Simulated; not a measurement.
Two states of Mn3ZnN

```
Mn Zn N
1.0
     3.96571    0.00000    0.00000
    -0.16815   -3.98560    0.00000
     0.00000    0.00000   18.97778
Mn Zn N
3 1 1
Direct
  0.98870 0.52852 0.55117
  0.51982 0.49354 0.45338
  0.43188 0.99943 0.54621
  0.97066 0.01742 0.44789
  0.48053 0.52102 0.55211
```

Level: r2SCAN, dipole correction along c with an applied field of -0.289 V/Å; 500 eV; 5×5×1 (shifted by 0.5, 0.5, 0 steps) mesh; cold occupations (width 0.1061 eV); the program, fixed geometry.

State A: Mn1 down, Mn2 up, Mn3 up (collinear spin). State B: Mn1 up, Mn2 down, Mn3 up (collinear spin).

Question: Compare the two self-consistent states.

Answer: State A is lower by 9.3 meV an atom at zero smearing; in free energy at this smearing B lies +9.9 meV an atom from A. So small a gap isn't resolved on this mesh where a state is a metal.

```json
{"state": "A", "free energy (meV/atom)": "0.0", "largest moment in a small sphere (μB)": "3.29", "net moment (μB/cell)": "3.99", "gap on mesh (eV)": "metal", "pressure (GPa)": "-0.1", "largest force (eV/Å)": "2.03"}
{"state": "B", "free energy (meV/atom)": "9.9", "largest moment in a small sphere (μB)": "3.32", "net moment (μB/cell)": "3.27", "gap on mesh (eV)": "metal", "pressure (GPa)": "0.2", "largest force (eV/Å)": "1.95"}
```

Origin: a slab in vacuum, so it need not be a known compound. Caveats: the exchange-correlation potential is rough where the density is thin; semilocal functionals often miss the gap of such magnets; the k mesh is coarse if the cell is a metal; atoms or cell far from equilibrium; stress is the mean over slab and vacuum.

Cost: two timed runs behind this (inputs of 5 atoms) took 2.6 min of wall time each, on one thread of Arm Neoverse V1. Launch command: `dft run input.yaml --threads 1 --pin off --max-ram 2560MiB --backend cpu --events-out ev --progress --plain --runs-dir out`. The hosts were shared, so the times are rough. The program was a development build.
